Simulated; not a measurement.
Theory: DFT PBE, scalar-relativistic, plane waves, PAW. All cells share a 420 eV cutoff and Γ-centred k meshes spaced at most about 0.3 Å⁻¹ (about 0.25 or finer for metals, 2π included). No spin polarisation.

These are static total energies at zero pressure.

Two forms of Sc₂Ga₅As were relaxed alike.

A.

```xyz
8
Lattice="-2.8842 2.8842 4.3099 2.8842 -2.8842 4.3099 2.8842 2.8842 -4.3099" Properties=species:S:1:pos:R:3 pbc="T T T"
Sc    0.0000    2.8842    0.0000
Sc    2.8842    0.0000    0.0000
Ga    0.0000    0.0000    4.3099
Ga   -1.4421    1.4421    2.1549
Ga    1.4421    1.4421   -2.1549
Ga    1.4421   -1.4421    2.1549
Ga    1.4421    1.4421    2.1549
As    0.0000    0.0000    0.0000
```

B.

```xyz
16
Lattice="4.0695 0.0000 0.0000 0.0000 4.0695 0.0000 0.0000 0.0000 17.8211" Properties=species:S:1:pos:R:3 pbc="T T T"
Sc    0.0000    2.0347   16.4855
Sc    2.0347    0.0000    1.3356
Sc    2.0347    0.0000    5.4221
Sc    0.0000    2.0347   12.3990
Ga    0.0000    0.0000    3.4917
Ga    2.0347    2.0347    3.4917
Ga    2.0347    2.0347   14.3294
Ga    0.0000    0.0000   14.3294
Ga    0.0000    2.0347    5.7047
Ga    2.0347    2.0347   10.1918
Ga    2.0347    2.0347    7.6293
Ga    0.0000    0.0000   10.1918
Ga    0.0000    0.0000    7.6293
Ga    2.0347    0.0000   12.1164
As    0.0000    2.0347    1.3611
As    2.0347    0.0000   16.4600
```

**Question.** Which is lower in energy, and by how much?

**Answer.** B is lower, by 23 meV/atom. A has space group I4/mmm (No. 139), 17.9 Å³/atom and no gap on its mesh; B has space group P4/nmm (No. 129), 18.4 Å³/atom and no gap. Counting Ga or Sc atoms around As (for each partner element, those within 1.25 times its shortest distance or 1.15 times the sum of covalent radii, where it is the nearest in units of that sum or under 1.3; a plus sign parts groups by distance over the sum of covalent radii), A has As 4+8 and B has As 5+4. In A, around Sc lie 10 Ga at 2.88–2.97 Å and 2 As at 2.88 Å; Ga on a site of symmetry 4/mmm has 4 Sc at 2.88 Å and 8 Ga at 2.97 Å; As has 4 Sc at 2.88 Å and 8 Ga at 2.97 Å; 1 more site not described. In B, Sc on its first site is surrounded by 1 As at 2.70 Å, 4 As at 2.88 Å and 4 Ga at 2.96 Å; Ga on a site of symmetry 2mm has 4 Sc at 2.80–2.96 Å, 6 Ga at 2.88–3.01 Å and 2 As at 2.95 Å; around As lie 1 Sc at 2.70 Å, 4 Sc at 2.88 Å and 4 Ga at 2.95 Å; 3 more sites not described. Both come from invented guesses.

The k mesh leaves some 4 meV/atom of noise in the energy of each metallic cell. Cells relaxed within their symmetry can be saddle points.
